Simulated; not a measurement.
A 12-atom cell of MgCd3F8 built on the fluorite structure (relaxed group Cmmm) at its r2SCAN geometry, run at 2 levels of theory. These are computed values for a non-magnetic cell that may be hypothetical; none is a measurement.

The PBE+SOC input:
```yaml
crystal:
  lattice:
    - [3.6999071316, -5.2947125693, 0.0]
    - [3.6999071316, 5.2947125693, 0.0]
    - [0.0, 0.0, 3.76772091]
  atoms:
    - { symbol: Cd, position: [0.0, 0.0, 0.0] }
    - { symbol: F, position: [0.3836209761, 0.6163790239, 0.5] }
    - { symbol: F, position: [0.1248074556, 0.8751925444, 0.5] }
    - { symbol: Cd, position: [0.5, 0.0, 0.5] }
    - { symbol: F, position: [0.8552362329, 0.6145845385, 0.0] }
    - { symbol: F, position: [0.6145845385, 0.8552362329, 0.0] }
    - { symbol: Cd, position: [0.0, 0.5, 0.5] }
    - { symbol: F, position: [0.3854154615, 0.1447637671, 0.0] }
    - { symbol: F, position: [0.1447637671, 0.3854154615, 0.0] }
    - { symbol: Mg, position: [0.5, 0.5, 0.0] }
    - { symbol: F, position: [0.8751925444, 0.1248074556, 0.5] }
    - { symbol: F, position: [0.6163790239, 0.3836209761, 0.5] }
kpoints:
  mp_grid: { grid: [4, 4, 8] }
  band_path:
    path:
      - [0.0, 0.0, 0.0]
      - [-0.5, 0.5, 0.0]
      - [-0.3720778516, 0.6279221484, 0.0]
      - [0.3720778516, 0.3720778516, 0.0]
      - [0.0, 0.0, 0.5]
      - [0.3720778516, 0.3720778516, 0.5]
      - [-0.3720778516, 0.6279221484, 0.5]
      - [-0.5, 0.5, 0.5]
      - [0.0, 0.5, 0.0]
    npoints: 1
hamiltonian:
  xc: pbe
scf:
  occupations: { method: fixed }
  n_extra_bands: 14
magnetization:
  noncollinear: true
  spin_orbit: true
output:
  forces: true
  stress: true
  eigenvalues: true
```

Main results, then, where recorded, the levels near the gap in eV from the Fermi energy (columns number the bands from 0), one row a point of the path (Γ, Y, C₀, Σ₀, Z, A₀, E₀, T, S):
```
Crystal: 12 atoms, lattice volume = 147.619 Å³
Symmetry: 8 space group operations + 8 with time reversal
Magnetic group: BNS 65.482 (UNI 580)
```
```
Basis set: ecut = 420 eV, 2909 PW (Γ)
Bands: 140, of which v1, the nominal top of the filled ones, is band 126 counted from 1 (125 counted from 0)
k-points: 35 of 128
Free energy (F): -33169.319035 eV
Fermi energy:    6.240548 eV
--- Forces (eV/Å), atoms counted from 1 ---
  atom   1  Cd      0.00000      0.00000      0.00000
  atom   2  F       0.00000    -0.08532      0.00000
  atom   3  F       0.00000      0.00224      0.00000
  atom   4  Cd      0.00000      0.00000      0.00000
  atom   5  F     -0.05475      0.03494      0.00000
  atom   6  F     -0.05475    -0.03494      0.00000
  atom   7  Cd      0.00000      0.00000      0.00000
  atom   8  F       0.05475      0.03494      0.00000
  atom   9  F       0.05475    -0.03494      0.00000
  atom  10  Mg      0.00000      0.00000      0.00000
  atom  11  F       0.00000    -0.00224      0.00000
  atom  12  F       0.00000      0.08532      0.00000
--- Stress (GPa, compression-positive) ---
        5.386610       0.000000       0.000000
        0.000000       5.382838       0.000000
        0.000000       0.000000       5.321199
  P = ⅓ Tr σ = 5.3635 GPa (53.635 kbar)
```

PBE+SOC gives an indirect gap of 3.31 eV, from Z to Γ; the least direct gap is 3.51 eV at Γ.

HSE06. Against the first input these blocks differ (the band path and keys that only write files left aside):
```yaml
kpoints:
  mp_grid: { grid: [4, 4, 4] }
hamiltonian:
  xc: hse06
scf:
  occupations: { method: fixed }
  n_extra_bands: 7
```
(magnetization left out)

```
Basis set: ecut = 420 eV, 2909 PW (Γ)
Bands: 70, of which v1, the nominal top of the filled ones, is band 63 counted from 1 (62 counted from 0)
k-points: 21 of 64
Exchange kernel: α = 0.2500, screened, ω = 0.2079 Å⁻¹, Wigner–Seitz truncation, v(0) = 1040.6043 eV·Å³, q-mesh 4×4×4
hybrid outer 1: dexx = +5.152e-2 eV, tail = 1.99e-4 eV
hybrid outer 2: dexx = +2.022e-6 eV, tail = 1.29e-7 eV, Δε = 4.24e-3 eV, ΔF = 9.20e-3 eV/Å
hybrid outer 3: dexx = +2.199e-9 eV, tail = 9.28e-10 eV, Δε = 1.79e-4 eV, ΔF = 2.03e-4 eV/Å
Free energy (F): -33171.612478 eV
Fermi energy:    4.679472 eV
--- Forces (eV/Å), atoms counted from 1 ---
  atom   1  Cd      0.00000      0.00000      0.00000
  atom   2  F       0.00000    -0.00015      0.00000
  atom   3  F       0.00000    -0.01109      0.00000
  atom   4  Cd      0.00000      0.00000      0.00000
  atom   5  F     -0.01342      0.00972      0.00000
  atom   6  F     -0.01342    -0.00972      0.00000
  atom   7  Cd      0.00000      0.00000      0.00000
  atom   8  F       0.01342      0.00972      0.00000
  atom   9  F       0.01342    -0.00972      0.00000
  atom  10  Mg      0.00000      0.00000      0.00000
  atom  11  F       0.00000      0.01109      0.00000
  atom  12  F       0.00000      0.00015      0.00000
--- Stress (GPa, compression-positive) ---
        1.492521       0.000000       0.000000
        0.000000       1.535314       0.000000
        0.000000       0.000000       1.614666
  P = ⅓ Tr σ = 1.5475 GPa (15.475 kbar)
```
```tsv
band_58	band_59	band_60	band_61	band_62	band_63	band_64	band_65
-0.853	-0.740	-0.572	-0.312	-0.225	5.401	9.514	9.822
-0.683	-0.591	-0.500	-0.494	-0.192	7.417	7.619	9.068
-0.739	-0.704	-0.587	-0.534	-0.224	7.475	7.666	8.703
-0.739	-0.704	-0.587	-0.534	-0.224	7.475	7.666	8.703
-0.687	-0.685	-0.509	-0.482	0.000	8.896	9.168	10.470
-0.581	-0.563	-0.385	-0.272	-0.201	9.534	9.620	9.962
-0.581	-0.563	-0.385	-0.272	-0.201	9.534	9.620	9.962
-0.545	-0.540	-0.399	-0.251	-0.157	9.414	9.620	10.282
-0.807	-0.800	-0.548	-0.518	-0.349	6.906	7.629	9.674
```

With HSE06 the valence top lies at Z and the conduction bottom at Γ, 5.40 eV higher; the smallest vertical gap, at Γ, is 5.63 eV. The mean pressure is +1.5 GPa (compression positive), so HSE06 would enlarge the cell's volume. (The program warns that its thresholds are loose for a hybrid's stress.)

Small level splittings and stresses of the hybrids carry the error of their coarser meshes.

Totals of different functionals, or with and without spin-orbit coupling, can't be compared.

Only the levels marked +SOC include spin-orbit coupling.

Timing: 5 timed runs behind this (inputs of 12 atoms) took 5.7 to 74 s of wall time each (median 9.2 s), on one NVIDIA H100 GPU, with 2 threads of AMD EPYC 7R13 (Zen 3). Among them: PBE band structure, 5.7 s; r2SCAN relaxation, 7.4 s; PBE relaxation, 11 s; HSE06 single point, 74 s. This isn't a like-for-like benchmark. The hosts were shared, so the times are rough. The program was a development build.
